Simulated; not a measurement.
**Slab of hcp Zn (0001), 3 layers**

The slab is cut from the hcp crystal, the stable phase, as relaxed on PAW files (14.28 Å³/atom), with 16 Å of vacuum and a dipole correction:

```
Zn
1.0
     2.58970    0.00000    0.00000
    -1.29485    2.24274    0.00000
     0.00000    0.00000   20.91760
Zn
3
Direct
  0.00000 0.00000 0.38245
  0.33333 0.66667 0.50000
  0.00000 0.00000 0.61755
```

Computed with an electronic-structure code; functional PBEsol, scalar-relativistic. Settings: a Γ-centred 16×16×1 k mesh, Fermi–Dirac smearing of 0.1 eV, no spin polarisation. Methods: LAPW: all electrons, basis error target 1 meV/atom; PAW: frozen-core files, cutoff 420 eV.

The bulk energy comes from a cell in the slab's orientation on a 16×16×8 mesh. The surface energy is (E(slab) − N·E(bulk))/2A at zero smearing, the mean of both faces; thin slabs carry quantum-size effects.

The PAW files were made under PBE.

As cut, the LAPW slab lies 0.363 eV above 3 atoms of bulk. What surface energy is that?

Over two faces of 5.81 Å² it is 31.2 meV/Å², and times 16.02 J/m² per eV/Å² that gives γ = 0.500 J/m².

```tsv
method	γ as cut (J/m²)	γ relaxed (J/m²)	Φ as cut (eV)	Φ relaxed (eV)
LAPW	0.500	?	4.34	4.41
```

Fill in "γ relaxed (J/m²)" for the row "LAPW".

0.485.

How do the spacings between the planes relax?

From the bottom face up: d12 -3.3 % of 2.459 Å, d23 -3.3 % of 2.459 Å.

A field of 0.1 V/Å is applied along the normal, atoms held. What follows?

LAPW finds an induced dipole of 0.0251 e·Å a cell (PAW 0.0251), that is 7.83 Å for 4πα over the area, against 4.76 Å between the outer atoms.

What changes if the vacuum is set to 11 Å?

LAPW then gives: no gap, work function 4.41 eV; PAW: no gap, work function 4.40 eV. The program warns that the vacuum is too thin.

A 2p core hole is made on one atom of each kind in every 1×1 cell (PAW hole dataset, neutral cell, valence without spin). What does it cost by layer?

layer 1 1025.29 eV, layer 2 1025.42 eV. Shifts between layers mean more than the absolute values, and a whole layer of holes screens otherwise than one hole.

In the relaxed 1×1 cell, replace the outer, then the middle Zn by Ga, which changes a whole layer. What shift does this Z+1 picture give?

E(outer) − E(middle) = -0.13 eV by LAPW and -0.13 eV by PAW; a positive value puts the surface line at higher binding energy.

Cost: 15 timed runs behind this (inputs of 2 to 3 atoms) took 2.5 to 66 s of wall time each (median 22 s), on one thread of Intel Xeon Platinum 8375C (Ice Lake). Launch command: `dft run input.yaml --threads 1 --pin off --max-ram 3584MiB --backend cpu --events-out ev --progress --plain --runs-dir out`. The hosts were shared, so the times are rough. The program was a development build.
